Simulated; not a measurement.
# Si: from a guess to a relaxed structure, part 2 of 3

Where does this trial cell of Si go when cell and atoms are let free?

DFT PBE, scalar-relativistic, plane waves, PAW.

### 3 Rough relaxation on the coarse mesh

Contents of input.yaml:

```yaml
crystal:
  lattice:
    - [2.484846, 0.0, 0.0]
    - [0.0, 3.504746, 0.0]
    - [0.0, 0.0, 16.0]
  atoms:
    - { symbol: Si, position: [0.0, 0.0, 0.55638491] }
    - { symbol: Si, position: [0.5, 0.5, 0.44361509] }
  periodic: [true, true, false]
basis:
  ecutwfc: 420
kpoints:
  mp_grid: { grid: [8, 6, 1] }
hamiltonian:
  xc: pbe
scf:
  occupations: { method: gaussian, width: 0.1 }
  lower_state_search: "off"
output:
  forces: true
  stress: true
  eigenvalues: true
relax:
  adjacent_minimum: "off"
  f_tol: 0.04
  max_steps: 70
  cell: { stress_2d_tol: 0.16 }
```

On the command line:

```
> dft run input.yaml --threads 1 --pin off --max-ram 2048MiB --backend cpu --events-out ev --progress --plain --runs-dir out
```

The log of the run:

```text
Warning: crystal.periodic: the lattice vector that does not repeat stood 0.000° off the slab's normal, 16.000 Å along it as the deck builds it. The run solves the slab on a vector along the normal, 27.409 Å long, with every atom where it was (on the deck's vector they left 14.20 Å outside them, and the widest stretch free of ions among them is 1.80 Å). A fractional position that the run reports is one of the run's cell, which starts as this one, and not of the deck's: it goes into a deck with that cell's vectors. The slab on that cell runs as it stands in a deck that lists each atom with its symbol and moment, types crystal.periodic and leaves out crystal.checkpoint, crystal.saddle_side, crystal.structure_sha256, crystal.space_group, crystal.setting, crystal.reduce_to_primitive, crystal.supercell, crystal.defects and each atom's wyckoff. Where those keys changed the vectors of the plane, lay the indices of each lattice_plane and lattice_line anew on these rows. Along the normal they count this vector already. An outside_sphere can name other atoms there (type this run's as sites). In the order of the run's atom list the slab is: crystal.lattice: [[2.484846, 0.0, 0.0], [0.0, 3.504746, 0.0], [0.0, 0.0, 27.40863424]]; position: [0.0, 0.0, 0.3247939493098945]; position: [0.5, 0.5, 0.2589637038405019];
Warning: RAYON_NUM_THREADS=1 ignored (pool sized by the plan → 1); use --threads N
crystal.periodic: the lattice vector that does not repeat stood 0.000° off the slab's normal, 16.000 Å along it as the deck builds it. The run solves the slab on a vector along the normal, 27.409 Å long, with every atom where it was (on the deck's vector they left 14.20 Å outside them, and the widest stretch free of ions among them is 1.80 Å). A fractional position that the run reports is one of the run's cell, which starts as this one, and not of the deck's: it goes into a deck with that cell's vectors. The slab on that cell runs as it stands in a deck that lists each atom with its symbol and moment, types crystal.periodic and leaves out crystal.checkpoint, crystal.saddle_side, crystal.structure_sha256, crystal.space_group, crystal.setting, crystal.reduce_to_primitive, crystal.supercell, crystal.defects and each atom's wyckoff. Where those keys changed the vectors of the plane, lay the indices of each lattice_plane and lattice_line anew on these rows. Along the normal they count this vector already. An outside_sphere can name other atoms there (type this run's as sites). In the order of the run's atom list the slab is: crystal.lattice: [[2.484846, 0.0, 0.0], [0.0, 3.504746, 0.0], [0.0, 0.0, 27.40863424]]; position: [0.0, 0.0, 0.3247939493098945]; position: [0.5, 0.5, 0.2589637038405019];
Engine: dft, x86_64-unknown-linux-gnu
Pseudopotentials: kind: paw
Pseudopotential: Si, paw, valence charge 4, recommended cutoff 420 eV (normal), Si.paw
Functional definition: PBE
  parameter kappa = 0.804
  parameter beta = 0.06672455060314922
  exchange = pbe_x(kappa = kappa, mu = beta*pi^2/3)
  correlation = pbe_c(beta = beta)
Crystal: 2 atoms, lattice volume = 238.695 Å³
Basis set: ecut = 420 eV, 4649 PW (Γ), exchange–correlation on 36×48×384 points (8 copies of the dense FFT grid, shifted against one another)
Bands: 8, of which v1, the nominal top of the filled ones, is band 4 counted from 1 (3 counted from 0)
Symmetry: 8 space group operations
Space group: Pmmn (ITA 59), of the structure as read, at distance tolerance 6.2e-5 Å
k-points: 20 of 48
Non-local potential: Si, projectors of the file, l = 0: 2, l = 1: 2, l = 2: 2
PAW form: soft (Blöchl's): semilocal exchange-correlation on the pseudo side does not see the compensation charge
PAW one-centre angular grid: Si, 110 points (default); XC on 64 Gauss nodes
Initial density: superposition of atomic densities (neutral atoms: chi_scale 0, normalization atom), corrected by the library's trained network
Initial wavefunctions: pseudopotential atomic-orbital guess
Functional: x = pbe(κ = 0.804, μ = 0.2195149727645171), c = pbe(β = 0.06672455060314922)
SCF iter   1: F=—  HF=-1269.879024 eV  |F-HF|=—  |Δ(HF+E_count)|=         —  Δρ=1.32e-3  dr2=5.37e-3  ethr=1.77e-3  ⟨swp⟩=10.5  Hψ=2059  notcnv=0
preconditioner: auto → LDOS  [insulator: Δε(μ)=0.156 eV  Ē_g=7.949 eV  σ=0.100 eV  W_gap=0.72  n_scr=12 (ndim 8)  ℏωp=6.8 eV  f_vac=0.746  D(μ)=0.71/eV (n_scr^D=6)  ε∞_Penn≈1.7  β→1.0]
SCF iter   2: F=—  HF=-1269.879705 eV  |F-HF|=—  |Δ(HF+E_count)|=   6.81e-4  Δρ=5.29e-4  dr2=1.83e-3  ethr=6.71e-5  ⟨swp⟩=3.4  Hψ=490  notcnv=0
SCF iter   3: F=—  HF=-1269.879334 eV  |F-HF|=—  |Δ(HF+E_count)|=   3.71e-4  Δρ=1.23e-4  dr2=1.08e-4  ethr=2.28e-5  ⟨swp⟩=2.4  Hψ=258  notcnv=0
SCF iter   4: F=—  HF=-1269.879319 eV  |F-HF|=—  |Δ(HF+E_count)|=   1.49e-5  Δρ=2.06e-5  dr2=1.15e-6  ethr=1.35e-6  ⟨swp⟩=2.9  Hψ=279  notcnv=0
SCF iter   5: F=—  HF=-1269.879338 eV  |F-HF|=—  |Δ(HF+E_count)|=   1.88e-5  Δρ=4.74e-6  dr2=4.26e-8  ethr=1.44e-8  ⟨swp⟩=3.3  Hψ=309  notcnv=0
iter 6 did not close the SCF: its close was put off until two iterations running show no level that it waits for move by more than its bar (scf_convergence_deferred on its scf_iter line)
SCF iter   6: F=-1269.879338 eV  HF=-1269.879338 eV  |F-HF|=3.71e-9  |Δ(HF+E_count)|=   1.73e-7  Δρ=6.12e-7  dr2=1.30e-9  ethr=5.33e-10  ⟨swp⟩=8.2  Hψ=1267  notcnv=0
SCF iter   7: F=-1269.879338 eV  HF=-1269.879338 eV  |F-HF|=5.88e-10  |Δ(HF+E_count)|=   3.46e-9  Δρ=1.66e-7  dr2=8.99e-11  ethr=1.62e-11  ⟨swp⟩=2.4  Hψ=574  notcnv=0
SCF 1 converged in 7 iterations: F = -1269.879338 eV  dr2 = 8.99e-11
relax step   1: F+E_penalty+E_count = -1269.87933815 eV  Δ(F+E_penalty+E_count) = +0.000e0 eV  max|allowed force component| = 1.297e0 eV/Å  Δτ_max = 0.0000 Å  P = -2.987 N/m  Ω = 238.695 Å³  fix = [c, alpha, beta]  reactions: c +0.000 N/m  (7 SCF iters, dr2 threshold 1.00e-7 eV, accepted)
Crystal: 2 atoms, lattice volume = 236.974 Å³
Basis set: ecut = 420 eV, 4597 PW (Γ), exchange–correlation on 36×48×384 points (8 copies of the dense FFT grid, shifted against one another)
Initial density: handed on by an earlier stage of this run
Initial wavefunctions: those handed on with the density
iter 1 solved again at ethr=2.48e-4 eV; its pass at ethr=3.10e-3 eV (dr2=1.98e-2 eV) is discarded
SCF iter   1: F=—  HF=-1270.015240 eV  |F-HF|=—  |Δ(HF+E_count)|=         —  Δρ=3.03e-3  dr2=2.09e-2  ethr=2.48e-4  ⟨swp⟩=2.1  Hψ=2269  notcnv=0
preconditioner: auto → LDOS  [insulator: Δε(μ)=0.228 eV  Ē_g=8.689 eV  σ=0.100 eV  W_gap=0.59  n_scr=12 (ndim 8)  ℏωp=6.8 eV  f_vac=0.766  D(μ)=1.28/eV (n_scr^D=8)  ε∞_Penn≈1.6  β→1.0]
SCF iter   2: F=—  HF=-1270.012222 eV  |F-HF|=—  |Δ(HF+E_count)|=   3.02e-3  Δρ=8.44e-4  dr2=3.79e-3  ethr=2.48e-4  ⟨swp⟩=2.4  Hψ=307  notcnv=0
SCF iter   3: F=—  HF=-1270.012018 eV  |F-HF|=—  |Δ(HF+E_count)|=   2.03e-4  Δρ=3.32e-4  dr2=6.25e-4  ethr=4.74e-5  ⟨swp⟩=3.5  Hψ=345  notcnv=0
SCF iter   4: F=—  HF=-1270.011961 eV  |F-HF|=—  |Δ(HF+E_count)|=   5.74e-5  Δρ=1.08e-4  dr2=5.34e-5  ethr=7.82e-6  ⟨swp⟩=2.3  Hψ=243  notcnv=0
SCF iter   5: F=—  HF=-1270.012006 eV  |F-HF|=—  |Δ(HF+E_count)|=   4.54e-5  Δρ=1.82e-5  dr2=1.36e-6  ethr=6.68e-7  ⟨swp⟩=2.9  Hψ=282  notcnv=0
SCF iter   6: F=-1270.012007 eV  HF=-1270.012007 eV  |F-HF|=2.26e-8  |Δ(HF+E_count)|=   1.24e-6  Δρ=1.69e-6  dr2=1.09e-8  ethr=2.50e-9  ⟨swp⟩=12.5  Hψ=1331  notcnv=0
SCF 2 converged in 6 iterations: F = -1270.012007 eV  dr2 = 1.09e-8
relax step   2: F+E_penalty+E_count = -1270.01200739 eV  Δ(F+E_penalty+E_count) = -1.327e-1 eV  max|allowed force component| = 5.032e-1 eV/Å  Δτ_max = 0.1981 Å  P = -0.624 N/m  Ω = 236.974 Å³  energy of the carried Pulay correction = +3.350e-5 eV  fix = [c, alpha, beta]  reactions: c +0.000 N/m  (6 SCF iters, dr2 threshold 2.00e-7 eV, accepted)
Crystal: 2 atoms, lattice volume = 233.560 Å³
Basis set: ecut = 420 eV, 4485 PW (Γ), exchange–correlation on 36×48×384 points (8 copies of the dense FFT grid, shifted against one another)
iter 1 solved again at ethr=3.70e-5 eV; its pass at ethr=3.10e-3 eV (dr2=2.96e-3 eV) is discarded
SCF iter   1: F=—  HF=-1270.068409 eV  |F-HF|=—  |Δ(HF+E_count)|=         —  Δρ=1.16e-3  dr2=2.77e-3  ethr=3.70e-5  ⟨swp⟩=3.3  Hψ=2077  notcnv=0
preconditioner: auto → LDOS  [insulator: Δε(μ)=0.531 eV  Ē_g=8.539 eV  σ=0.100 eV  W_gap=0.68  n_scr=12 (ndim 8)  ℏωp=6.9 eV  f_vac=0.754  D(μ)=1.55/eV (n_scr^D=8)  ε∞_Penn≈1.6  β→1.0]
SCF iter   2: F=—  HF=-1270.067755 eV  |F-HF|=—  |Δ(HF+E_count)|=   6.54e-4  Δρ=2.24e-4  dr2=1.86e-4  ethr=3.46e-5  ⟨swp⟩=2.4  Hψ=236  notcnv=0
SCF iter   3: F=—  HF=-1270.068047 eV  |F-HF|=—  |Δ(HF+E_count)|=   2.92e-4  Δρ=1.06e-4  dr2=5.55e-5  ethr=2.33e-6  ⟨swp⟩=3.4  Hψ=355  notcnv=0
SCF iter   4: F=—  HF=-1270.068044 eV  |F-HF|=—  |Δ(HF+E_count)|=   2.84e-6  Δρ=2.82e-5  dr2=3.43e-6  ethr=6.94e-7  ⟨swp⟩=2.2  Hψ=232  notcnv=0
SCF iter   5: F=-1270.068052 eV  HF=-1270.068052 eV  |F-HF|=6.11e-8  |Δ(HF+E_count)|=   8.02e-6  Δρ=4.37e-6  dr2=1.47e-7  ethr=2.50e-9  ⟨swp⟩=9.8  Hψ=1424  notcnv=0
SCF 3 converged in 5 iterations: F = -1270.068052 eV  dr2 = 1.47e-7
relax step   3: F+E_penalty+E_count = -1270.06805246 eV  Δ(F+E_penalty+E_count) = -5.605e-2 eV  max|allowed force component| = 5.310e-2 eV/Å  Δτ_max = 0.0582 Å  P = -0.769 N/m  Ω = 233.560 Å³  energy of the carried Pulay correction = +1.007e-4 eV  fix = [c, alpha, beta]  reactions: c +0.000 N/m  (5 SCF iters, dr2 threshold 2.00e-7 eV, accepted)
Crystal: 2 atoms, lattice volume = 230.412 Å³
Basis set: ecut = 420 eV, 4409 PW (Γ), exchange–correlation on 36×48×384 points (8 copies of the dense FFT grid, shifted against one another)
iter 1 solved again at ethr=5.55e-5 eV; its pass at ethr=3.10e-3 eV (dr2=4.44e-3 eV) is discarded
SCF iter   1: F=—  HF=-1270.073812 eV  |F-HF|=—  |Δ(HF+E_count)|=         —  Δρ=1.22e-3  dr2=4.52e-3  ethr=5.55e-5  ⟨swp⟩=2.3  Hψ=1924  notcnv=0
preconditioner: auto → LDOS  [insulator: Δε(μ)=0.786 eV  Ē_g=8.571 eV  σ=0.100 eV  W_gap=0.53  n_scr=12 (ndim 8)  ℏωp=6.9 eV  f_vac=0.754  D(μ)=1.11/eV (n_scr^D=8)  ε∞_Penn≈1.7  β→1.0]
SCF iter   2: F=—  HF=-1270.072490 eV  |F-HF|=—  |Δ(HF+E_count)|=   1.32e-3  Δρ=4.39e-4  dr2=9.18e-4  ethr=5.55e-5  ⟨swp⟩=2.4  Hψ=253  notcnv=0
SCF iter   3: F=—  HF=-1270.072404 eV  |F-HF|=—  |Δ(HF+E_count)|=   8.64e-5  Δρ=1.05e-4  dr2=6.88e-5  ethr=1.15e-5  ⟨swp⟩=3.5  Hψ=330  notcnv=0
SCF iter   4: F=—  HF=-1270.072423 eV  |F-HF|=—  |Δ(HF+E_count)|=   1.93e-5  Δρ=2.35e-5  dr2=1.65e-6  ethr=8.59e-7  ⟨swp⟩=2.4  Hψ=230  notcnv=0
iter 5 did not close the SCF: its close was put off until two iterations running show no level that it waits for move by more than its bar (scf_convergence_deferred on its scf_iter line)
SCF iter   5: F=-1270.072426 eV  HF=-1270.072426 eV  |F-HF|=1.25e-7  |Δ(HF+E_count)|=   2.45e-6  Δρ=4.02e-6  dr2=3.86e-8  ethr=2.50e-9  ⟨swp⟩=12.4  Hψ=1329  notcnv=0
iter 6 did not close the SCF: its close was put off until two iterations running show no level that it waits for move by more than its bar (scf_convergence_deferred on its scf_iter line)
SCF iter   6: F=-1270.072426 eV  HF=-1270.072426 eV  |F-HF|=8.36e-9  |Δ(HF+E_count)|=   1.25e-7  Δρ=4.56e-7  dr2=6.82e-10  ethr=4.82e-10  ⟨swp⟩=4.0  Hψ=758  notcnv=0
SCF iter   7: F=-1270.072426 eV  HF=-1270.072426 eV  |F-HF|=4.20e-10  |Δ(HF+E_count)|=   8.18e-9  Δρ=6.70e-8  dr2=9.67e-12  ethr=8.53e-12  ⟨swp⟩=2.5  Hψ=613  notcnv=0
the search or the solves at the SCF's close seem to have found levels that the self-consistency loop had missed (the run counts 1). By its estimate they hold under 1e-12 electrons; where the run keeps them, the occupations were computed again with them
SCF 4 converged in 7 iterations: F = -1270.072426 eV  dr2 = 9.67e-12
relax step   4: F+E_penalty+E_count = -1270.07242585 eV  Δ(F+E_penalty+E_count) = -4.373e-3 eV  max|allowed force component| = 1.380e-1 eV/Å  Δτ_max = 0.0202 Å  P = -0.159 N/m  Ω = 230.412 Å³  energy of the carried Pulay correction = +1.635e-4 eV  fix = [c, alpha, beta]  reactions: c +0.000 N/m  (7 SCF iters, dr2 threshold 2.00e-7 eV, accepted)
Crystal: 2 atoms, lattice volume = 230.464 Å³
Basis set: ecut = 420 eV, 4417 PW (Γ), exchange–correlation on 36×48×384 points (8 copies of the dense FFT grid, shifted against one another)
iter 1 solved again at ethr=2.01e-6 eV; its pass at ethr=3.10e-3 eV (dr2=1.60e-4 eV) is discarded
SCF iter   1: F=—  HF=-1270.074568 eV  |F-HF|=—  |Δ(HF+E_count)|=         —  Δρ=2.99e-4  dr2=1.88e-4  ethr=2.01e-6  ⟨swp⟩=4.5  Hψ=2045  notcnv=0
preconditioner: auto → LDOS  [insulator: Δε(μ)=0.731 eV  Ē_g=8.582 eV  σ=0.100 eV  W_gap=0.61  n_scr=12 (ndim 8)  ℏωp=6.9 eV  f_vac=0.755  D(μ)=1.39/eV (n_scr^D=8)  ε∞_Penn≈1.6  β→1.0]
SCF iter   2: F=—  HF=-1270.074528 eV  |F-HF|=—  |Δ(HF+E_count)|=   4.01e-5  Δρ=5.55e-5  dr2=5.53e-6  ethr=2.01e-6  ⟨swp⟩=2.0  Hψ=239  notcnv=0
SCF iter   3: F=—  HF=-1270.074534 eV  |F-HF|=—  |Δ(HF+E_count)|=   6.42e-6  Δρ=1.35e-5  dr2=5.67e-7  ethr=2.50e-9  ⟨swp⟩=13.8  Hψ=1405  notcnv=0
SCF iter   4: F=-1270.074535 eV  HF=-1270.074535 eV  |F-HF|=5.91e-8  |Δ(HF+E_count)|=   6.46e-7  Δρ=5.17e-6  dr2=1.25e-7  ethr=2.50e-9  ⟨swp⟩=8.9  Hψ=1020  notcnv=0
SCF 5 converged in 4 iterations: F = -1270.074535 eV  dr2 = 1.25e-7
relax step   5: F+E_penalty+E_count = -1270.07453482 eV  Δ(F+E_penalty+E_count) = -2.109e-3 eV  max|allowed force component| = 1.188e-2 eV/Å  Δτ_max = 0.0111 Å  P = -0.040 N/m  Ω = 230.464 Å³  energy of the carried Pulay correction = +1.624e-4 eV  fix = [c, alpha, beta]  reactions: c +0.000 N/m  (4 SCF iters, dr2 threshold 2.00e-7 eV, accepted)
Initial wavefunctions: pseudopotential atomic-orbital guess (no wavefunctions were taken with the density)
iter 1 solved again at ethr=2.05e-6 eV; its pass at ethr=3.10e-3 eV (dr2=1.64e-4 eV) is discarded
SCF iter   1: F=—  HF=-1270.074387 eV  |F-HF|=—  |Δ(HF+E_count)|=         —  Δρ=9.15e-6  dr2=1.34e-7  ethr=2.05e-6  ⟨swp⟩=4.7  Hψ=2804  notcnv=0
eigensolver tolerance schedule: the retry pair's looser diagonalisation over-reported the residual by 1216.84 of it (diagonalisation noise at 4.09 of the residual, at the tolerance the schedule requests for it); recorded, not acted on — ethr = c·dr2/N_el stays at c = 1.0e-1
preconditioner: auto → LDOS  [insulator: Δε(μ)=0.730 eV  Ē_g=8.583 eV  σ=0.100 eV  W_gap=0.61  n_scr=12 (ndim 8)  ℏωp=6.9 eV  f_vac=0.755  D(μ)=1.38/eV (n_scr^D=8)  ε∞_Penn≈1.6  β→1.0]
SCF iter   2: F=—  HF=-1270.074413 eV  |F-HF|=—  |Δ(HF+E_count)|=   2.56e-5  Δρ=3.24e-6  dr2=5.48e-8  ethr=1.68e-9  ⟨swp⟩=4.4  Hψ=400  notcnv=0
SCF iter   3: F=—  HF=-1270.074413 eV  |F-HF|=—  |Δ(HF+E_count)|=   4.91e-8  Δρ=8.54e-7  dr2=2.00e-9  ethr=6.85e-10  ⟨swp⟩=2.1  Hψ=219  notcnv=0
SCF iter   4: F=-1270.074413 eV  HF=-1270.074413 eV  |F-HF|=1.32e-9  |Δ(HF+E_count)|=   6.92e-9  Δρ=1.65e-7  dr2=6.87e-11  ethr=1.84e-12  ⟨swp⟩=9.9  Hψ=1379  notcnv=0
SCF 6 converged in 4 iterations: F = -1270.074413 eV  dr2 = 6.87e-11
relax step   6: F+E_penalty+E_count = -1270.07441271 eV  Δ(F+E_penalty+E_count) = +1.221e-4 eV  max|allowed force component| = 1.191e-2 eV/Å  Δτ_max = 0.0000 Å  P = -0.043 N/m  Ω = 230.464 Å³  fix = [c, alpha, beta]  reactions: c +0.000 N/m  stress off target by 1.10e-1 N/m on what of the cell is left free  SCF on the basis re-selected at this cell (its energy is not comparable with the rows above)  (4 SCF iters)
basis re-selected at this cell: Δ(F+E_penalty+E_count) = +1.221e-4 eV, ΔP = -0.004 N/m vs the last step (what re-selecting the basis moved, of the pressure what is left beyond the Pulay correction that the steps carried, after the strain that the cell walked since its last selection, with what the two solves' SCF thresholds leave and, on support functions, any second-order correction that the steps lacked; it is no measure of the basis error at this ecutwfc). This SCF's stress stands 1.10e-1 N/m from its target on what of the cell is left free (relax.cell.stress_2d_tol is 1.60e-1 N/m) and its largest allowed force component is 1.19e-2 eV/Å (relax.f_tol is 4.00e-2 eV/Å): within both
SCF converged after 4 iterations
Free energy (F): -1270.074413 eV
Harris-Foulkes:  -1270.074413 eV  (|F-HF|=1.32e-9)
Internal energy: -1270.067501 eV  (E = F + TS)
E sigma→0 (E₀):  -1270.070957 eV
Entropy (-TS):   -0.006911 eV (-3.456 meV/atom)
Fermi energy:    -4.938916 eV
--- Per-component energies (eV) ---
  E_band       = -77.967828
  E_kinetic    = 78.605419
  E_local      = -3977.912586  (includes V_loc(G=0)·N_el)
  E_nonlocal   = 51.826158
  E_hartree    = 1932.956106
  E_xc         = -109.769329
  E_vxc        = -92.485701  (∫ρ·V_xc dr)
  E_paw        = -1024.459918  (= ΣΔE_a)
  E_vpaw       = -3.913523  (= ΣTr[D̂ρ^β])
  E_aug_tail   = 0.000014  (compensation charges beyond the density's cutoff)
  E_ewald      = 1778.686633
  E_smearing   = -0.006911  (= −TS)
  E_closure    = 0.000000  (closes the sum)
  Σ components = -1270.074413   (vs F -1270.074413, Δ=0.00e0)
--- Forces (eV/Å), atoms counted from 1 ---
  atom   1  Si     0.00000000     0.00000000    -0.01190976
  atom   2  Si     0.00000000     0.00000000     0.01190976
  max |Σ_I F_I| component: 1.73e-18 eV/Å
--- 2D stress c σ (N/m, compression-positive) ---
        0.023087       0.000000       0.000000
        0.000000      -0.109687       0.000000
        0.000000       0.000000       0.000000
  P = ½ c Tr σ = -0.0433 N/m
--- Band table (eV; the first three rows and the last of 20) ---
  k-point 0: bands = ["-17.4186", "-11.9354", "-6.7180", "-6.5465", "-3.9912", "-1.1118 (-1.1120°)", "-0.7664", "-0.3566"]
  k-point 1: bands = ["-17.1074", "-11.9638", "-8.5518", "-6.4979", "-2.4504", "-1.6516 (-1.6516°)", "-0.5008", "0.1392"]
  k-point 2: bands = ["-16.1860", "-12.9300", "-9.3667", "-7.0013", "-3.4834", "-0.9339", "0.4099", "1.1679"]
  k-point 19: bands = ["-9.2793", "-9.2793", "-7.9504", "-7.9504", "-2.6501", "-2.6501", "-2.4452", "-2.4452"]
  ° read free of the cell's end (the report's vacuum.weakly_bound_levels)
--- Relaxed structure (5 steps of the walk, 5 accepted, 1 SCFs on fresh bases) ---
  F+E_penalty+E_count = -1270.07441271 eV   max|allowed force component| = 1.191e-2 eV/Å   (the final SCF, on the basis selected at the relaxed cell)
  cell:  # Å, volume = 230.4638 Å³
    - [2.404040274685723, 0.0, 0.0]
    - [0.0, 3.4976279209550367, 0.0]
    - [0.0, 0.0, 27.40863424]
  atoms:
    - { symbol: Si, position: [0.0, 0.0, 0.3200201587003678] }
    - { symbol: Si, position: [0.49999999999999994, 0.49999999999999994, 0.2637374944500284] }
```

It took 33 s on 1 thread of Intel Xeon Platinum 8259CL at 2.50GHz (Skylake/Cascade Lake), shared host; peak memory 0.48 GiB.

Relaxation path:

```csv
step,energy from step 1 (eV/cell),largest force component (eV/Å),area (Å²)
1,0.0000,1.2973,8.709
2,-0.1327,0.5032,8.646
3,-0.1887,0.0531,8.521
4,-0.1931,0.1380,8.407
5,-0.1952,0.0119,8.408
6,-0.1951,0.0119,8.408
```

Step 1 is the start. The plane-wave basis is chosen anew at step 6, where the geometry repeats and the energy can jump. The program itself set the box along c to 27.4 Å, to cut off the images.

```csv
,before,after
a (Å),2.485,2.404
b (Å),3.505,3.498
γ (°),90.0,90.0
area (Å²/atom),4.35,4.20
thickness between outermost nuclei (Å),1.80,1.54
shortest distance (Å),2.485,2.404
layer group,pmmn (No. 46),pmmn (No. 46)
```

[end of part 2 of 3]
